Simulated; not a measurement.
Elements on the sites of an ideal rock salt lattice, at a guessed lattice constant:

```xyz
16
Lattice="-4.1734 4.1734 0.0000 -4.1734 0.0000 4.1734 0.0000 4.1734 4.1734" Properties=species:S:1:pos:R:3 pbc="T T T"
N    -6.2601    6.2601    6.2601
N    -4.1734    4.1734    6.2601
N    -4.1734    6.2601    4.1734
N    -6.2601    4.1734    4.1734
N    -2.0867    4.1734    4.1734
N    -4.1734    2.0867    4.1734
N    -4.1734    4.1734    2.0867
N    -2.0867    2.0867    2.0867
Al    0.0000    0.0000    0.0000
Al   -2.0867    2.0867    0.0000
Al   -2.0867    0.0000    2.0867
Al   -2.0867    2.0867    4.1734
Zr    0.0000    2.0867    2.0867
Hf   -4.1734    2.0867    2.0867
Hf   -2.0867    4.1734    2.0867
Hf   -4.1734    4.1734    4.1734
```

Cell and atoms were relaxed without symmetry on coarser meshes and computed once more. These are results of DFT PBE, scalar-relativistic, plane waves, PAW, not measurements.

Cutoff 420 eV; k points 7×7×7 on the computed 16-atom cell (Γ-centred); Gaussian smearing, width 0.10 eV; no spin polarisation.

The relaxation ran on 3×3×3 k points with a smearing of 0.1 eV, from sites shaken by 0.02 Å.

What does the relaxation give?

A volume of 10.47 Å³/atom and no gap on the mesh. It lies 1.17 eV/atom below the elements' standard states (static lattices, no corrections for gases). The atoms leave their sites by 0.09 Å (root mean square) and 0.17 Å at most, and the cell stretches by up to 1.4 % at fixed volume.

```
CELL_PARAMETERS angstrom
-4.37088 4.35783 -0.04458
-4.32632 -0.00003 4.32606
0.06158 4.37483 4.38762
ATOMIC_POSITIONS crystal
N 0.76079 0.73692 0.76209
N 0.22649 0.74698 0.77866
N 0.76077 0.23930 0.76210
N 0.77298 0.74851 0.22905
N 0.23105 0.24902 0.76998
N 0.24335 0.75831 0.23692
N 0.77761 0.25053 0.22039
N 0.24337 0.26051 0.23687
Al 0.00202 0.99871 0.99958
Al 0.50190 0.99877 0.99962
Al 0.00198 0.49879 0.99956
Al 0.00199 0.49868 0.49975
Zr 0.00203 0.99875 0.49956
Hf 0.50200 0.49873 0.99956
Hf 0.50206 0.99877 0.49953
Hf 0.50206 0.49874 0.49950
```

Spin-orbit coupling is left out, which matters for the bands of heavy elements.

Cost: 2 runs of about 13 core-minutes in all (earlier runs that led there not counted), on Arm Neoverse V1 (shared hosts).